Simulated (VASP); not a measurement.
# Ti2Se3 (P-6m2) in VASP: relaxation of cell and atoms with PBE

Aim: the relaxation of cell and atoms of Ti2Se3 with PBE.

Program: VASP 6.6.1. These are calculated values, not measurements. Logs are shortened: lines on timing, memory, paths and dates and some standing lists are left out, and cuts for length are marked.

### 1 Starting point

Symmetry: P-6m2, No. 187, hexagonal system. Conventional cell: a = 4.463 Å, b = 4.463 Å, c = 7.714 Å, α = 90.00°, β = 90.00°, γ = 120.00°. Ti (site symmetry 3m) has 4 Se at 2.34 to 2.58 Å as nearest neighbours. Around Se (site symmetry -6m2) lie 2 Ti at 2.34 Å. Se (site symmetry 3m) has 3 Ti at 2.58 Å and 1 Se at 2.95 Å as nearest neighbours.

The cell was built by a generator and needn't be a form met in nature.

### 2 Relaxation of cell and atoms, PBE

Contents of INCAR:

```
PREC = Normal ; ENCUT = 520
EDIFF = 1E-4 ; ISMEAR = 0
SIGMA = 0.15 ; LREAL = False
LASPH = True ; NELM = 60
ALGO = Fast ; ISIF = 3
LWAVE = False ; LCHARG = False
GGA = PE ; IBRION = 2
NSW = 24 ; EDIFFG = -0.08
```

Contents of KPOINTS:

```
Automatic mesh
0
Gamma
  4 4 2
```

Contents of POSCAR:

```
Ti2Se3
1.0
    4.4632399800      0.0000000000      0.0000000000
   -2.2316199900      3.8652792100      0.0000000000
    0.0000000000      0.0000000000      7.7140649200
Ti Se
2 3
Direct
    0.6666666700      0.3333333300      0.6969285100
    0.6666666700      0.3333333300      0.3030714900
    0.6666666700      0.3333333300      0.0000000000
    0.0000000000      0.0000000000      0.6914602300
    0.0000000000      0.0000000000      0.3085397700
```

Potentials or basis: VASP PAW PBE potentials, release 64 (Ti_sv, Se).

Launch:

```sh
$ cat potpaw_PBE.64/Ti_sv/POTCAR potpaw_PBE.64/Se/POTCAR > POTCAR
$ mpirun -np 1 vasp_std > vasp.out
```

OUTCAR:

```text
PREC = Normal
   ENCUT = 520
   EDIFF = 1E-4
   ISMEAR = 0
   LREAL = False
   LASPH = True
   NELM = 60
   ISIF = 3
   GGA = PE
   IBRION = 2
   NSW = 24
   EDIFFG = -0.08

 ion  position               nearest neighbor table
   1  0.667  0.333  0.697-   3 2.34   4 2.58   4 2.58   4 2.58
   2  0.667  0.333  0.303-   3 2.34   5 2.58   5 2.58   5 2.58
   3  0.667  0.333  0.000-   1 2.34   2 2.34
   4  0.000  0.000  0.691-   1 2.58   1 2.58   1 2.58
   5  0.000  0.000  0.309-   2 2.58   2 2.58   2 2.58

  LATTYP: Found a hexagonal cell.
 ALAT       =     4.4632399800
 C/A-ratio  =     1.7283553998

  Lattice vectors:

 A1 = (   4.4632399800,   0.0000000000,   0.0000000000)
 A2 = (  -2.2316199900,   3.8652792100,   0.0000000000)
 A3 = (   0.0000000000,   0.0000000000,   7.7140649200)

Analysis of symmetry for initial positions (statically):
=====================================================================
 Subroutine PRICEL returns:
 Original cell was already a primitive cell.

 Routine SETGRP: Setting up the symmetry group for a
 hexagonal supercell.

 Subroutine GETGRP returns: Found 12 space group operations
 (whereof 12 operations were pure point group operations)
 out of a pool of 24 trial point group operations.

The static configuration has the point symmetry D_3h.

Analysis of symmetry for dynamics (positions and initial velocities):
=====================================================================
 Subroutine PRICEL returns:
 Original cell was already a primitive cell.

 Routine SETGRP: Setting up the symmetry group for a
 hexagonal supercell.

 Subroutine GETGRP returns: Found 12 space group operations
 (whereof 12 operations were pure point group operations)
 out of a pool of 24 trial point group operations.

The dynamic configuration has the point symmetry D_3h.

 Subroutine INISYM returns: Found 12 space group operations
 (whereof 12 operations are pure point group operations),
 and found     1 'primitive' translations

----------------------------------------------------------------------------------------

                                     Primitive cell

  volume of cell :     133.0805

  direct lattice vectors                    reciprocal lattice vectors
     4.463239980  0.000000000  0.000000000     0.224052483  0.129356761  0.000000000
    -2.231619990  3.865279210  0.000000000     0.000000000  0.258713523  0.000000000
     0.000000000  0.000000000  7.714064920     0.000000000  0.000000000  0.129633340

  length of vectors
     4.463239980  4.463239984  7.714064920     0.258713523  0.258713523  0.129633340

  position of ions in fractional coordinates (direct lattice)
     0.666666670  0.333333330  0.696928510
     0.666666670  0.333333330  0.303071490
     0.666666670  0.333333330  0.000000000
     0.000000000  0.000000000  0.691460230
     0.000000000  0.000000000  0.308539770

  ion indices of the primitive-cell ions
   primitive index   ion index
                 1           1
                 2           2
                 3           3
                 4           4
                 5           5

----------------------------------------------------------------------------------------

 KPOINTS: Automatic mesh

Automatic generation of k-mesh.
 Grid dimensions read from file:
 generate k-points for:    4    4    2

 Generating k-lattice:

  Cartesian coordinates                     Fractional coordinates (reciprocal lattice)
     0.056013121  0.032339190  0.000000000     0.250000000 -0.000000000  0.000000000
     0.000000000  0.064678381  0.000000000     0.000000000  0.250000000  0.000000000
     0.000000000  0.000000000  0.064816670     0.000000000  0.000000000  0.500000000

  Length of vectors
     0.064678381  0.064678381  0.064816670

  Shift w.r.t. Gamma in fractional coordinates (k-lattice)
     0.000000000  0.000000000  0.000000000

 Subroutine IBZKPT returns following result:
 ===========================================

 Found      8 irreducible k-points:

 Following reciprocal coordinates:
            Coordinates               Weight
  0.000000  0.000000  0.000000      1.000000
  0.250000  0.000000  0.000000      6.000000
  0.500000  0.000000  0.000000      3.000000
  0.250000  0.250000  0.000000      6.000000
  0.000000  0.000000  0.500000      1.000000
  0.250000  0.000000  0.500000      6.000000
  0.500000  0.000000  0.500000      3.000000
  0.250000  0.250000  0.500000      6.000000
   k-points           NKPTS =      8   k-points in BZ     NKDIM =      8   number of bands    NBANDS=     25
   number of dos      NEDOS =    301   number of ions     NIONS =      5
   total plane-waves  NPLWV =  37632
   dimension x,y,z NGX =    28 NGY =   28 NGZ =   48
   dimension x,y,z NGXF=    56 NGYF=   56 NGZF=   96
   ions per type =               2   3
   NGX,Y,Z   is equivalent  to a cutoff of  10.43, 10.43, 10.34 a.u.
   NGXF,Y,Z  is equivalent  to a cutoff of  20.86, 20.86, 20.69 a.u.
 SYSTEM =  unknown system
   PREC   = normal    normal or accurate (medium, high low for compatibility)
   ISTART =      0    job   : 0-new  1-cont  2-samecut
   ICHARG =      2    charge: 1-file 2-atom 10-const
   ISPIN  =      1    spin polarized calculation?
   LNONCOLLINEAR =      F non collinear calculations
   LSORBIT =      F    spin-orbit coupling
   LASPH  =      T    aspherical Exc in radial PAW
   ENCUT  =  520.0 eV  38.22 Ry    6.18 a.u.   8.30  8.30 14.34*2*pi/ulx,y,z
   NELM   =     60;   NELMIN=  2; NELMDL= -5     # of ELM steps
   EDIFF  = 0.1E-03   stopping-criterion for ELM
   LREAL  =      F    real-space projection
   EDIFFG = -.8E-01   stopping-criterion for IOM
   NSW    =     24    number of steps for IOM
   IBRION =      2    ionic relax: 0-MD 1-quasi-New 2-CG
   NFREE  =      1    steps in history (QN), initial steepest desc. (CG)
   ISIF   =      3    stress and relaxation
   ISYM   =      2    0-nonsym 1-usesym 2-fastsym
   POTIM  = 0.5000    time-step for ionic-motion
   TEBEG  =    0.0;   TEEND  =   0.0 temperature during run
   PSTRESS=    0.0 pullay stress
   NELECT =      42.0000    total number of electrons
   NUPDOWN=      -1.0000    fix difference up-down
   EMIN   =  10.00;   EMAX   =-10.00  energy-range for DOS
   EFERMI =   0.00;   METHOD = LEGACY
   ISMEAR =     0;   SIGMA  =   0.15  broadening in eV -4-tet -1-fermi 0-gaus
   EFERMI_NEDOS =   21; number of points for ismear=-14 and -15
   IALGO  =     68    algorithm
   IMIX   =      4    mixing-type and parameters
     AMIX     =   0.40;   BMIX     =  1.00
     AMIX_MAG =   1.60;   BMIX_MAG =  1.00
  volume/ion in A,a.u.               =      26.62       179.61
  Fermi-wavevector in a.u.,A,eV,Ry     =   1.114602  2.106292 16.903028  1.242337
  Thomas-Fermi vector in A             =   2.251199
   LORBIT       =      0    0 simple, 1 ext, 2 COOP (PROOUT), +10 PAW based schemes
   GGA     = PE    functional components
   LHFCALC =     F    Hartree Fock is set to
   AEXX    =    0.0000 exact exchange contribution
   IVDW    =     0    specifies the selected vdW correction
   LEPSILON=     F    determine dielectric tensor
   LRPA    =     F    only Hartree local field effects (RPA)
 conjugate gradient relaxation of ions
 non-spin polarized calculation
 RMM-DIIS sequential band-by-band and
 Gauss-broadening in eV      SIGMA  =   0.15
  energy-cutoff  :      520.00
  volume of cell :      133.08
 maximum number of plane-waves:      3608
   NGX = 17   NGY = 17   NGZ = 29

--------------------------------------- Ionic step        1  -------------------------------------------

 number of electron      42.0000000 magnetization

 Free energy of the ion-electron system (eV)
  ---------------------------------------------------
  ext. energy  EPLUGINS =         0.00000000
  ---------------------------------------------------
  free energy    TOTEN  =       -28.29345504 eV

  energy without entropy =      -28.18553391  energy(sigma->0) =      -28.23949448

------------------------ aborting loop because EDIFF is reached ----------------------------------------

  FORCE on cell =-STRESS in cart. coord.  units (eV):
  Direction    XX          YY          ZZ          XY          YZ          ZX
  --------------------------------------------------------------------------------------
  -------------------------------------------------------------------------------------
  Total       -3.7999834     -3.7999834      4.5069245      0.0000000     -0.0000000      0.0000000
  in kB      -45.7486074    -45.7486075     54.2595845      0.0000000     -0.0000000      0.0000000
  external PRESSURE =     -12.4125435 kB  Pullay stress =       0.0000000 kB
[... 98 lines left out ...]
  FREE ENERGIE OF THE ION-ELECTRON SYSTEM (eV)
  ---------------------------------------------------
  free  energy   TOTEN  =       -28.5217275600 eV

  energy  without entropy=      -28.4040167490  energy(sigma->0) =      -28.46287215

[... ionic steps 4 to 21 ...]

--------------------------------------- Ionic step       22  -------------------------------------------

 number of electron      42.0000107 magnetization

------------------------ aborting loop because EDIFF is reached ----------------------------------------

  FORCE on cell =-STRESS in cart. coord.  units (eV):
  Direction    XX          YY          ZZ          XY          YZ          ZX
  --------------------------------------------------------------------------------------
  -------------------------------------------------------------------------------------
  Total        0.2023792      0.2023792      0.9185583      0.0000000     -0.0000000      0.0000000
  in kB        2.1533776      2.1533776      9.7737451      0.0000000     -0.0000000      0.0000000
  external PRESSURE =       4.6935001 kB  Pullay stress =       0.0000000 kB
[... 63 lines left out ...]
  energy  without entropy=      -30.0080128722  energy(sigma->0) =      -30.04130725

--------------------------------------- Ionic step       24  -------------------------------------------

 number of electron      42.0000071 magnetization

 Free energy of the ion-electron system (eV)
  ---------------------------------------------------
  ext. energy  EPLUGINS =         0.00000000
  ---------------------------------------------------
  free energy    TOTEN  =       -30.07781562 eV

  energy without entropy =      -30.01093418  energy(sigma->0) =      -30.04437490

 E-fermi :   2.7068     XC(G=0):  -8.1631

 val. band max:        2.6317702428   @ k =   0.2500   0.0000   0.0000
 cond. band min:       2.7280414100   @ k =   0.2500   0.2500   0.0000
 fundamental gap:      0.0962711672
 Fermi energy:         2.7067977224

 k-point     1 :       0.0000    0.0000    0.0000
  band No.  band energies     occupation
      1     -55.0203      2.00000
      2     -55.0200      2.00000
      3     -31.3460      2.00000
      4     -31.3439      2.00000
      5     -31.2702      2.00000
      6     -31.2702      2.00000
[... 245 lines left out ...]
  FREE ENERGIE OF THE ION-ELECTRON SYSTEM (eV)
  ---------------------------------------------------
  free  energy   TOTEN  =       -30.0778156187 eV

  energy  without entropy=      -30.0109341779  energy(sigma->0) =      -30.04437490

 reached required accuracy - stopping structural energy minimisation
```

Wall time 4.8 min (1 thread of Intel Xeon 6975P-C (Granite Rapids), shared host); peak memory 0.2 GiB.

What came out:

| Property | Result |
| --- | --- |
| Free energy | -30.0778 eV |
| Relaxed volume | 30.21 Å³/atom |
| Relaxed cell | a = 3.877 Å, b = 3.877 Å, c = 11.604 Å, α = 90.00°, β = 90.00°, γ = 120.00° |
| Space group after relaxing (to 0.05 Å) | P-6m2 (No. 187) |
| Energy gained by relaxing | 356.9 meV/atom |
| Ionic steps | 24 |
| Pressure after relaxing | -0.1 GPa |
| Largest force after relaxing | 0.074 eV/Å |
| Band gap on the k mesh | none (metal or under the smearing width) |

Forces on the atoms (eV/Å):
```
Ti   0.000  0.000 -0.028
Ti   0.000  0.000  0.028
Se   0.000  0.000  0.000
Se   0.000  0.000 -0.074
Se   0.000  0.000  0.074
```

Stress tensor (GPa, compression positive):
```
 0.04  0.00  0.00
 0.00  0.04  0.00
 0.00  0.00 -0.32
```

The path:
```tsv
step	energy change (eV)	largest force (eV/Å)	pressure (GPa)	volume (Å³)
1	0.0000	0.1964	-1.24	133.08
2	-0.2277	1.0858	0.22	128.87
3	-0.2283	1.0084	0.31	129.00
4	-0.3316	1.0442	1.02	129.07
5	-0.6126	0.7963	3.52	129.08
6	-0.7005	1.0351	10.16	128.29
7	-0.7531	0.7884	8.08	128.64
8	-0.7728	0.7929	8.03	129.02
9	-0.8297	0.8272	7.70	130.17
10	-0.9365	0.8746	7.31	132.46
11	-1.1209	0.8999	6.31	136.98
12	-1.2790	2.1374	4.64	145.84
13	-1.5301	1.5467	1.90	151.98
14	-1.5929	1.1529	-2.33	163.60
15	-1.6316	1.2275	-1.02	159.29
16	-1.6317	1.2600	-1.12	159.85
17	-1.6992	0.7490	-1.04	158.27
18	-1.7549	0.1011	-0.55	155.69
19	-1.7584	0.1916	-0.36	154.93
20	-1.7616	0.1907	-0.31	154.49
21	-1.7692	0.2030	-0.03	153.18
22	-1.7764	0.2180	0.47	150.58
23	-1.7811	0.1718	0.34	150.75
24	-1.7844	0.0739	-0.08	151.06
```

Final structure:
```
CELL_PARAMETERS angstrom
3.87708 0.00000 0.00000
-1.93854 3.35765 0.00000
0.00000 0.00000 11.60435
ATOMIC_POSITIONS crystal
Ti 0.66667 0.33333 0.79710
Ti 0.66667 0.33333 0.20290
Se 0.66667 0.33333 0.00000
Se 0.00000 0.00000 0.70362
Se 0.00000 0.00000 0.29638
```

Caveat: the k mesh is coarse (spacing up to 0.41 Å⁻¹), so the values aren't converged; this functional lacks dispersion, which binds the layers, so the pressure and a relaxed spacing across them are unreliable; the relaxation stopped at a loose force limit of 0.08 eV/Å, so its end isn't a converged minimum.
